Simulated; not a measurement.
**Al3GaN4: computed properties**

Method: DFT PBE, scalar-relativistic, plane waves, PAW.

Settings: cutoff 420 eV, Γ-centred mesh 8×8×8 on the computed 8-atom cell, Gaussian smearing of 0.02 eV; no spin polarisation.

The structure is relaxed at this level of theory with its symmetry kept, and needn't be the ground state of this composition.

Space group I-42m (No. 121). a = 4.439 Å, b = 4.439 Å, c = 8.875 Å, α = 90.00°, β = 90.00°, γ = 90.00°
| atom | site | symmetry | x | y | z |
| --- | --- | --- | --- | --- | --- |
| Al | 4d | -4.. | 0.0000 | 0.5000 | 0.2500 |
| Al | 2b | -42m | 0.5000 | 0.5000 | 0.0000 |
| Ga | 2a | -42m | 0.0000 | 0.0000 | 0.0000 |
| N | 8i | ..m | 0.7569 | 0.2431 | 0.3720 |

| Quantity | Value |
| --- | --- |
| Space group | I-42m (No. 121) |
| Volume per atom | 10.93 Å³ |
| Formation energy from the elements' standard states (uncorrected) | -1.120 eV/atom |
| Kohn–Sham band gap | 3.30 eV |
| Orbital (Löwdin) character of the top 1 eV of the valence band | N 2p 89 % |
| Orbital (Löwdin) character of the lowest 1 eV of the conduction band | Al 3p 37 %, N 2s 22 %, Ga 4p 13 %, N 2p 9 %, unprojected 11 % |
| Bader charge by site (e) | Al (2 in the cell) 2.42, Al (1 in the cell) 2.42, Ga (1 in the cell) 1.51, N (4 in the cell) -2.20 |

The cell was found from a structure generator's guess, not taken from experiment. Kohn–Sham gaps at this level usually fall short of measured ones. Löwdin shares on free-atom orbitals overweight diffuse shells in the empty bands.

Wall-clock times with 8 atoms in the input, where recorded: PBE cell relaxation, 6.3 s; PBE single point, 41 s. They ran on 4 threads of Intel Xeon Platinum 8488C (Sapphire Rapids). Launch command: `dft run input.yaml --threads 4 --pin off --max-ram 8192MiB --backend cpu --events-out ev --progress --plain --runs-dir out`. Each time covers all that its run computed. The hosts were shared, and the program was a development build.
